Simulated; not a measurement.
# HoAg (CsCl-type structure)

Computed with an electronic-structure code (plane waves, PAW, 420 eV cutoff): PBE+U (U_eff = 6 eV on Ho 4f), scalar-relativistic, collinear spin, Γ-centred 8×8×8 mesh, 0.05 eV Gaussian smearing; PAW files: the program's generated set soft_2.

```
CELL_PARAMETERS angstrom
3.77399 0.00000 0.00000
0.00000 3.77399 0.00000
0.00000 0.00000 3.77399
ATOMIC_POSITIONS crystal
Ho 0.00000 0.00000 0.00000
Ag 0.50000 0.50000 0.50000
```

The start was a prototype's sites filled with these elements; the Crystallography Open Database holds the compound in this structure.

Magnetic state: ferromagnetic, site spin moments Ho 3.06 μB.

The cell is relaxed to zero pressure at this level.

Path: Γ–X–M–Γ–R–X | R–M, with Γ = (0.000, 0.000, 0.000), X = (0.000, 0.500, 0.000), M = (0.500, 0.500, 0.000), R = (0.500, 0.500, 0.500) in reciprocal vectors of the calculation's cell.

Bands as a text map, energy in eV from the Fermi level (dashes), each leg drawn with the same width, + spin up, o spin down, # both:
```
  2.86 |     ++o#+      ooo    +   # o  o #o  o +    
  2.57 |       ++o oo   +++      o   +  + ++  +  o   
  2.29 |         +o++  o        #+  o    o  oo   +   
  2.00 |ooooo   oo+  o +    ooo     +    +o ++    o  
  1.71 |++#+ ooo++ # +o    o+++oo         +o      +oo
  1.43 |  + ++++    o +  o#+   ++       #  +       ++
  1.14 |   o        +o oo++      o                   
  0.86 |   +         +#++        +     o          o##
  0.57 |    o        o o o             +         o+  
  0.29 |    +        + +o+        #   o         o+   
  0.00 |------------o---+----------o--#--------o+----
 -0.29 |     o      +              +o#+o    oo#+     
 -0.57 |     +                     o+# +    ++o      
 -0.86 |ooooooooooooooooooooooooooo#o#oooooooo#oooooo
 -1.14 |  oooo     #ooooooo     oo  o   #   oo #ooooo
 -1.43 |      #   o                o o#       oo#    
 -1.71 |          +  o#           +    # #       ####
 -2.00 |       ++####+ #          o     #+++         
 -2.29 |+++++++###+++++++++++++++++++++++###+++++++++
 -2.57 |     +++++++++++#         +++++++++++++++++++
 -2.86 |                         #                   
 -3.14 | +++++#++++++++++++++ +++++++++++++++++++++++
 -3.43 |+     +  ++++++++#   +                  +++++
 -3.71 |     o                  o                    
 -4.00 |     +        #   o     +   ##      #########
 -4.29 | ooo####o  ### ## + o o#  ## ###o  #  ##     
 -4.57 |###########################o o###### ooo#####
 -4.86 |o####################o##+####################
        Γ      X      M      Γ      R      XR       M
```

(1) By these bands, is it a metal or an insulator, and if it has a gap, where are the band edges on this path?

Answer:

(1) A metal: bands cross the Fermi level.

It ran for 18 s on 2 threads of Arm Neoverse V2, on a shared host, peak memory 0.59 GiB.

Open d and f shells can converge to several self-consistent states; this is the one that the run reached. Scalar-relativistic only: spin–orbit splittings of the heavy atoms' levels are missing. Site moments are of spin, integrated over atomic spheres. The run holds 1.0 f electrons more on Ho than the trivalent ion has, so it is divalent here. In such compounds it is trivalent as a rule, so this state is likely an artefact, and the extra f charge swells the ion. Outside insulating oxides and halides a U of this size tends to overlocalise the f electrons and swell the cell by several per cent or more; the magnetism that it makes in a metal isn't a prediction either.

The state of the open shells isn't shown to be the lowest, and forces and pressures are less sure for it. The relaxed cell is 15 % larger in volume than the cell of this structure in the Crystallography Open Database (23.33 Å³/atom, 1966).
